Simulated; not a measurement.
A 15-atom cell of Y4Sc2O9 built on the B-type structure (relaxed group C2/m) at its r2SCAN geometry, run at 2 levels of theory. (Calculated; spin-unpolarised; the phase may be known or hypothetical.)

The r2SCAN input:
```yaml
crystal:
  lattice:
    - [6.8774875733, -1.6996037489, 0.055667084]
    - [6.8774875733, 1.6996037489, 0.055667084]
    - [-1.4308396355, 0.0, 8.2303953411]
  atoms:
    - { symbol: "Y", position: [0.635102098, 0.635102098, 0.4824294502] }
    - { symbol: "Y", position: [0.364897902, 0.364897902, 0.5175705498] }
    - { symbol: "Y", position: [0.03445422, 0.03445422, 0.8184909994] }
    - { symbol: Sc, position: [0.6982955113, 0.6982955113, 0.1369573621] }
    - { symbol: Sc, position: [0.3017044887, 0.3017044887, 0.8630426379] }
    - { symbol: "Y", position: [0.96554578, 0.96554578, 0.1815090006] }
    - { symbol: O, position: [0.1302578996, 0.1302578996, 0.280096688] }
    - { symbol: O, position: [0.8207827491, 0.8207827491, 0.0181286014] }
    - { symbol: O, position: [0.7928529873, 0.7928529873, 0.3620409427] }
    - { symbol: O, position: [0.4719119009, 0.4719119009, 0.3444944933] }
    - { symbol: O, position: [0.5280880991, 0.5280880991, 0.6555055067] }
    - { symbol: O, position: [0.5, 0.5, 0.0] }
    - { symbol: O, position: [0.1792172509, 0.1792172509, 0.9818713986] }
    - { symbol: O, position: [0.2071470127, 0.2071470127, 0.6379590573] }
    - { symbol: O, position: [0.8697421004, 0.8697421004, 0.719903312] }
kpoints:
  mp_grid: { grid: [8, 8, 4] }
  band_path:
    path:
      - [0.0, 0.0, 0.0]
      - [-0.2656850424, 0.2656850424, 0.0]
      - [-0.7343149576, -0.2656850424, 0.0]
      - [-0.5, -0.5, 0.0]
      - [-0.5, -0.5, 0.5]
      - [-0.7385324842, -0.2614675158, 0.5]
      - [-0.2614675158, 0.2614675158, 0.5]
      - [0.0, 0.0, 0.5]
      - [-0.5, 0.0, 0.5]
      - [-0.5702944873, -0.4297055127, 0.0]
    npoints: 1
hamiltonian:
  xc: r2scan
scf:
  occupations: { method: fixed }
  n_extra_bands: 7
output:
  forces: true
  stress: true
  eigenvalues: true
  write_density: true
  write_potential: true
  elf: true
  volumetric_format: npy
```

Main results, then, where recorded, the levels near the gap in eV from the Fermi energy (columns number the bands from 0), one row a point of the path (Γ, C, C₂, Y₂, M₂, D, D₂, A, L₂, C₂–Y₂ (0.70)):
```
Crystal: 15 atoms, lattice volume = 192.681 Å³
Symmetry: 4 space group operations
Space group: C2/m (ITA 12)
```
```
Basis set: ecut = 500 eV, 4883 PW (Γ), FFT grids on a1−a2, a2, a3
k-points: 78 of 256
SCF 1 converged in 9 iterations: F = -24870.784869 eV  dr2 = 7.86e-9
Free energy (F): -24870.784869 eV
Fermi energy:    9.100052 eV
--- Forces (eV/Å), atoms counted from 1 ---
  atom   1  Y     -0.00001      0.00000      0.00117
  atom   2  Y       0.00001      0.00000    -0.00117
  atom   3  Y       0.00068      0.00000    -0.00121
  atom   4  Sc      0.00007      0.00000    -0.00155
  atom   5  Sc    -0.00007      0.00000      0.00155
  atom   6  Y     -0.00068      0.00000      0.00121
  atom   7  O       0.00016      0.00000    -0.00018
  atom   8  O       0.00004      0.00000    -0.00071
  atom   9  O       0.00039      0.00000      0.00035
  atom  10  O     -0.00019      0.00000    -0.00045
  atom  11  O       0.00019      0.00000      0.00045
  atom  12  O       0.00000      0.00000      0.00000
  atom  13  O     -0.00004      0.00000      0.00071
  atom  14  O     -0.00039      0.00000    -0.00035
  atom  15  O     -0.00016      0.00000      0.00018
--- Stress (GPa, compression-positive) ---
        0.003852       0.000000       0.001523
        0.000000       0.000338       0.000000
        0.001523       0.000000       0.009781
  P = ⅓ Tr σ = 0.0047 GPa (0.047 kbar)
```
```tsv
band_56	band_57	band_58	band_59	band_60	band_61	band_62
-0.325	-0.179	-0.162	0.000	4.691	4.863	4.927
-0.523	-0.448	-0.307	-0.157	4.913	5.152	5.401
-0.523	-0.448	-0.307	-0.157	4.913	5.152	5.401
-0.519	-0.515	-0.281	-0.257	4.374	4.771	5.304
-0.530	-0.420	-0.292	-0.180	4.457	4.786	5.391
-0.618	-0.500	-0.337	-0.162	5.015	5.132	5.172
-0.618	-0.500	-0.337	-0.162	5.015	5.132	5.172
-0.528	-0.457	-0.090	-0.052	4.720	4.784	5.117
-0.603	-0.490	-0.258	-0.219	5.031	5.107	5.246
-0.378	-0.351	-0.241	-0.144	4.447	4.861	5.211
```

The r2SCAN gap is indirect, 4.37 eV (Γ to Y₂), below the direct gap of 4.58 eV at C₂–Y₂ (0.47 of the way from C₂).

Question: Another run on the same cell gave
```
Basis set: ecut = 420 eV, 3751 PW (Γ), FFT grids on a1−a2, a2, a3
k-points: 14 of 32
SCF 1 stopped early in 3 iterations: F = -24803.088126 eV  dr2 = 6.15e-4
SCF 2 stopped early in 10 iterations: F = -24813.207889 eV  dr2 = 2.13e-6
hybrid outer 1: dexx = +1.262e-1 eV, tail = 1.46e-4 eV
SCF 3 converged in 6 iterations: F = -24813.208110 eV  dr2 = 1.72e-9
hybrid outer 2: dexx = +4.617e-6 eV, tail = 6.41e-8 eV, Δε = 3.24e-3 eV, ΔF = 5.27e-3 eV/Å
Free energy (F): -24813.208110 eV
Fermi energy:    8.001821 eV
--- Forces (eV/Å), atoms counted from 1 ---
  atom   1  Y       0.00642      0.00000      0.05821
  atom   2  Y     -0.00642      0.00000    -0.05821
  atom   3  Y     -0.04820      0.00000    -0.03095
  atom   4  Sc      0.05525      0.00000    -0.01535
  atom   5  Sc    -0.05525      0.00000      0.01535
  atom   6  Y       0.04820      0.00000      0.03095
  atom   7  O     -0.04929      0.00000      0.00441
  atom   8  O       0.00734      0.00000      0.00229
  atom   9  O     -0.01904      0.00000      0.04829
  atom  10  O     -0.00143      0.00000    -0.05667
  atom  11  O       0.00143      0.00000      0.05667
  atom  12  O       0.00000      0.00000      0.00000
  atom  13  O     -0.00734      0.00000    -0.00229
  atom  14  O       0.01904      0.00000    -0.04829
  atom  15  O       0.04929      0.00000    -0.00441
--- Stress (GPa, compression-positive) ---
       -0.828156       0.000000      -0.157193
        0.000000      -1.208233       0.000000
       -0.157193       0.000000      -1.172941
  P = ⅓ Tr σ = -1.0698 GPa (-10.698 kbar)
```
```tsv
band_56	band_57	band_58	band_59	band_60	band_61	band_62
-0.345	-0.215	-0.169	0.000	6.582	6.754	6.817
-0.576	-0.461	-0.387	-0.216	6.919	7.168	7.449
-0.576	-0.461	-0.387	-0.216	6.919	7.168	7.449
-0.545	-0.540	-0.336	-0.291	6.197	6.748	7.179
-0.551	-0.445	-0.336	-0.205	6.352	6.741	7.247
-0.685	-0.543	-0.398	-0.222	7.020	7.139	7.216
-0.685	-0.543	-0.398	-0.222	7.020	7.139	7.216
-0.566	-0.487	-0.104	-0.065	6.689	6.728	6.941
-0.678	-0.520	-0.320	-0.281	7.005	7.148	7.308
-0.420	-0.393	-0.263	-0.168	6.322	6.880	7.261
```
Which level of theory and mesh gave it?

Answer: It is PBE0, judged by the exchange loop and the size of the gap (a near hybrid could fit too), on 4×4×2; the blocks that differ from the first input, but for the band path:
```yaml
kpoints:
  mp_grid: { grid: [4, 4, 2] }
hamiltonian:
  xc: pbe0
```
PBE0 gives an indirect gap of 6.20 eV, from Γ to Y₂; the least direct gap is 6.49 eV at Y₂. With the atoms held, the mean pressure is -1.1 GPa (compression positive). The stress of a hybrid is loosely converged here.

Small level splittings and stresses of the hybrids carry the error of their coarser meshes.

Totals of different functionals can't be compared.

The meshes of the hybrids are coarse, so their gaps aren't converged to the digits shown.

Wall time of the runs with 15 atoms in the input: PBE band structure, 29 s; r2SCAN single point, 71 s; PBE0 single point, 2.2 min; r2SCAN relaxation, 4.4 min; PBE relaxation, 6.3 min. They ran on one NVIDIA H100 GPU, with 2 threads of AMD EPYC 7R13 (Zen 3). Each time covers all that its run computed. The hosts were shared, so the times are rough. The program was a development build.
